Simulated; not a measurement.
**Computed properties of MgGeP2 (ordering on zincblende)**

All numbers come from a plane-wave code. Non-magnetic throughout. Whether this structure exists isn't addressed.

MgGeP2, ordered on the zincblende lattice (R3m) with 8 atoms a cell, relaxed with r2SCAN. The symmetry is R3m (No. 160, trigonal); conventional cell a = 3.987 Å, c = 39.560 Å, 22.69 Å³ an atom. Mg has 4 P at 2.45–2.70 Å; Mg has 4 P at 2.48–2.49 Å; Ge has 4 P at 2.18–2.47 Å; Ge has 4 P at 2.36–2.43 Å; P has 4 Mg at 2.45–2.49 Å; P has 1 Ge at 2.18 Å and 3 Mg at 2.48 Å; P has 4 Ge at 2.36–2.47 Å; P has 3 Ge at 2.43 Å and 1 Mg at 2.70 Å.

On this one geometry the levels give:

| level | k mesh | gap (eV) | kind | edges | least direct gap (eV) |
| --- | --- | --- | --- | --- | --- |
| PBE | 8×8×8 | none (overlap 0.38) | – | – | – |
| PBE+SOC | 8×8×8 | none (overlap 0.38) | – | – | – |
| r2SCAN | 8×8×8 | none (overlap 0.37) | – | – | – |

All runs use a smearing of 0.02 eV.
Wave cutoffs: 420 eV, 500 eV (r2SCAN).
Points off the special ones are mesh points or PBE's searched band edges, reused at the other levels.

With r2SCAN the bands overlap by 0.37 eV (counted from 1, band 34 peaks at F–Γ (0.60 of the way from F) and band 35 bottoms out at L): no gap. PBE+SOC gives no gap: the lowest nominally empty band dips 0.38 eV below the top of the last filled one (its bottom at L, the top at F–Γ (0.60 of the way from F)), so the cell is a metal or semimetal at this level.

No level opens a gap, but no hybrid is among them, and semilocal functionals can close a real gap.

Only the levels marked +SOC include spin-orbit coupling.

Time and hardware: 5 timed runs behind this (inputs of 8 atoms) needed 24 s to 2.1 min of wall time each (median 44 s), on 2 threads of AMD EPYC 7R13 (Zen 3), plus one NVIDIA H100 GPU for one of the runs. Among them: PBE band structure, 24 s on 2 threads; r2SCAN single point, 44 s on 2 threads; r2SCAN relaxation, 98 s on 2 threads; PBE relaxation, 2.1 min on 2 threads. The times give a sense of scale, and aren't a controlled comparison. The hosts were shared, and the program was a development build.
